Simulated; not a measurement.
Bi2Au, a known structure type with other elements, at an estimated volume

```
CELL_PARAMETERS angstrom
-0.01256 -0.03941 5.69798
3.73546 -3.73712 2.86638
3.71060 3.69970 -2.88264
ATOMIC_POSITIONS crystal
Au 0.23516 0.04243 0.00274
Au 0.80541 0.99056 0.04421
Bi 0.63426 0.50894 0.81930
Bi 0.18314 0.16569 0.49892
Bi 0.34184 0.51017 0.21169
Bi 0.81216 0.82194 0.50301
```

Level: r2SCAN, no spin polarisation; 500 eV; 4×4×4 (shifted by 0.5, 0.5, 0 steps) mesh; fermi-dirac occupations (width 0.1 eV); the program, fixed geometry.

Task: What does the stress say?

Result: The pressure is 2.3 GPa (compression positive), so with the atoms held at these fractions the cell would first expand; the forces are large, so a full relaxation may end otherwise. The principal stresses 1.2, 2.7, 3.2 GPa differ, so its shape would change too.

Task: Is it stable against the elements?

Result: 0.16 eV an atom against the elements' usual phases (free molecules for gases, crystals otherwise, with no correction for O₂ or N₂), so at this geometry it isn't bound against them. Relaxing would lower it.

Task: What do density and ELF say about some of the short contacts?

Result: Au–Au at 2.74 Å: least valence density 0.38 e/Å³ and ELF 0.25 there. Au–Bi at 2.88 Å: least valence density 0.32 e/Å³ and ELF 0.31 there. Bi–Bi at 3.15 Å: least valence density 0.24 e/Å³ and ELF 0.39 there. Both are smooth PAW fields, read partly inside the augmentation spheres.

Task: Is there a gap?

Result: It is a metal, with about 2.4 states/eV a cell as the mean within 0.25 eV of the Fermi level, mostly Bi p (76 %).

Task: Which atom feels the largest force, and which way?

Result: The largest is on Au2: 0.93 eV/Å, components (-0.23, -0.12, -0.89). It makes 160° with the line to a nearest neighbour, Au1 at 2.74 Å, pointing away from it.

Origin: a known structure type with other elements, at an estimated volume, so it need not be a known compound. Caveats: the k mesh is coarse if the cell is a metal.

Cost: the run behind this (6 atoms in its input) took 37 s of wall time on one thread (processor not recorded). The program was a development build.
